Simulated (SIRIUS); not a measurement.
The system is ZrO.

```
Zr O
1.0
     1.82664   -2.91885    0.00000
     1.82664    2.91885    0.00000
     0.00000    0.00000    2.61994
Zr O
1 1
Direct
  0.00000 0.00000 0.00000
  0.50000 0.50000 0.00000
```

The cell was built by a generator and needn't be a form met in nature.

Program: SIRIUS 7.10.0. Alike in all runs: task single point; potentials or basis PseudoDojo 0.4.1 PBE standard (scalar relativistic); no spin polarisation; cell as given; k mesh 6 × 6 × 7; cutoff (eV) 1152; smearing fermi-dirac 0.05 eV.

Problem. Order these runs on this cell by their pressure, lowest first.
A. level LDA; libxc names ["XC_LDA_X", "XC_LDA_C_PW"]
B. level RPBE; libxc names ["XC_GGA_X_RPBE", "XC_GGA_C_PBE"]
C. level PW86PBE; libxc names ["XC_GGA_X_PW86", "XC_GGA_C_PBE"]
D. level HLE16; libxc names ["XC_GGA_XC_HLE16"]
E. level SG4; libxc names ["XC_GGA_X_SG4", "XC_GGA_C_SG4"]

Solution. D (26.5 GPa), A (57.3 GPa), E (60.2 GPa), B (68.7 GPa), C (71.8 GPa).

Caveats: the potentials were made for another functional, which shifts forces and pressure; the pressure on the cell as given is tens of GPa (some runs); the potentials were made for a functional far from this one (some runs).

Wall time of the runs with 2 atoms in the input: SG4 single point, 51 s; LDA single point, 51 s; PW86PBE single point, 51 s; RPBE single point, 56 s; HLE16 single point, 58 s. They ran on one thread of Arm Neoverse V1. The times give a sense of scale, and aren't a controlled comparison. The hosts were shared with other jobs, which can slow a run.
